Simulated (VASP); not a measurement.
The system is CsBr.

```xyz
2
Lattice="0.0000 3.3132 3.3132 3.3132 0.0000 3.3132 3.3132 3.3132 0.0000" Properties=species:S:1:pos:R:3 pbc="T T T"
Cs    0.0000    0.0000    0.0000
Br    3.3132    3.3132    3.3132
```

The cell was built by a generator and needn't be a form met in nature.

Base run:

```yaml
Program: VASP 6.6.1
Functional: PBEsol
Potentials_or_basis: VASP PAW PBE potentials, release 64 (Cs_sv, Br)
Cutoff: 520 eV
k_mesh: 5 × 5 × 5
Occupations: fermi-dirac, width 0.1 eV
Spin: no spin polarisation
```

Its results: band gap on the k mesh 4.42 eV, indirect (least direct gap 4.49 eV); pressure 6.1 GPa.

Question: The run is repeated on the same cell with these changes: functional from PBEsol to PBE; further incar settings from ALGO = Normal; EDIFF = 1e-07; NBANDS = 15 to ALGO = Normal; EDIFF = 1e-06; NBANDS = 15. What comes out?

Answer: Band gap on the k mesh 4.57 eV, indirect (least direct gap 4.64 eV); pressure 8.0 GPa.

Caveats: spin-orbit coupling is left out, which moves the levels of the heavy elements; an odd mesh through Γ misses points on the zone boundary, where band edges often lie; the PAW data sets were made with another functional, which shifts forces and pressure a little (some runs).

Wall-clock times with 2 atoms in the input: PBEsol single point, 8.8 s; PBE single point, 8.9 s. They ran on one MPI rank of AMD EPYC 9R45 (Zen 5). Launch command: `mpirun -np 1 vasp_std > vasp.out`. The times give a sense of scale, and aren't a controlled comparison. The hosts were shared, so the times are rough.
